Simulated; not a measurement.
4 guesses for GaSeS2 and where they end

Theory: DFT PBE, scalar-relativistic, plane waves, PAW. Settings: cutoff 420 eV, Γ-centred meshes spaced at most about 0.3 Å⁻¹, and about 0.25 Å⁻¹ or finer for metals (2π included), Gaussian smearing. No spin polarisation in the final relaxations.

Each guess was relaxed in cell and atoms at zero pressure, within the symmetry of its start. Temperature and zero-point effects are left out. Coordination counts S or Se atoms around Ga (for each partner element, those within 1.25 times its shortest distance or 1.15 times the sum of covalent radii, where it is the nearest in units of that sum or under 1.3).

```csv
guess,made from,start group,V start (Å³/atom),end group,V end (Å³/atom),coordination at the end,gap on mesh (eV),E over the lowest end (meV/atom)
1,RbCeS2 type,R-3m,23.5,R-3m,18.8,Ga 6,0,76
2,AgSbTe2 type,P4/mmm,21.9,P4/mmm,19.3,Ga 6,0,5
3,ErIn2Sn type,P4/mmm,22.3,?,?,?,?,?
4,AlGaP2 type,P-4m2,25.8,P-4m2,22.7,Ga 4,0,0
```

Guess 3 as it starts:

```cif
data_structure
_symmetry_space_group_name_H-M 'P4/mmm'
_symmetry_Int_Tables_number 123
_cell_length_a 4.3775
_cell_length_b 4.3775
_cell_length_c 4.6560
_cell_angle_alpha 90.000
_cell_angle_beta 90.000
_cell_angle_gamma 90.000
_cell_volume 89.22
loop_
_atom_site_label
_atom_site_type_symbol
_atom_site_symmetry_multiplicity
_atom_site_Wyckoff_symbol
_atom_site_fract_x
_atom_site_fract_y
_atom_site_fract_z
_atom_site_occupancy
Ga1 Ga 1 a 0.00000 0.00000 0.00000 1
Se1 Se 1 c 0.50000 0.50000 0.00000 1
S1 S 2 e 0.50000 0.00000 0.50000 1
```

Question: Predict the end of this guess and its energy over the lowest end.

Answer: It ends in space group P4/mmm (No. 123), with a = 3.535 Å, c = 7.428 Å, 23.2 Å³/atom and no gap; its coordination is Ga 4. It lies 174 meV/atom over the lowest end, above guess 1 and so the highest of the set. Counting S or Se atoms around Ga, this end and the lowest (guess 4) both have Ga 4.

```xyz
4
Lattice="3.5354 0.0000 0.0000 0.0000 3.5354 0.0000 0.0000 0.0000 7.4285" Properties=species:S:1:pos:R:3 pbc="T T T"
Ga    0.0000    0.0000    0.0000
Se    1.7677    1.7677    0.0000
S     1.7677    0.0000    3.7142
S     0.0000    1.7677    3.7142
```

The zero of energy is the elements' standard structures at the same level; no fitted shifts are applied.

Question: Is the lowest end bound against the elements?

Answer: Too close to call: its formation energy is 0.00 eV/atom. The formation energy is too near zero to say whether this cell lies below the elements.

For metals, differences of a few meV/atom aren't resolved. No dispersion correction is applied, so the spacing and binding between layers, chains or molecules are poorly described (P4/mmm at 23.2 Å³/atom), and this can change margins and order among such cells. In P-4m2, P4/mmm at 19.3 Å³/atom, R-3m, P4/mmm at 23.2 Å³/atom an odd number of electrons in the primitive cell allows no gap without spin; a larger cell or a magnetic state could open one. A magnetic state wasn't ruled out in cells without spin, among them R-3m. The reference forms of S and Se are held partly by dispersion forces, which this level lacks. Cells relaxed within their symmetry can be saddle points. A lower structure may well exist outside this small set. Some structure types and database cells were kept out of the candidates from the start, so a known form may be missing.

Run times: 4 of the runs behind this (PBE cell relaxation; inputs of 4 atoms) took 36 s to 2.7 min of wall time each, on one thread of Intel Xeon 6975P-C (Granite Rapids). Launch command: `dft run input.yaml --threads 1 --pin off --max-ram 2560MiB --backend cpu --events-out ev --progress --plain --runs-dir out`. The hosts were shared, so the times are rough. The program was a development build.
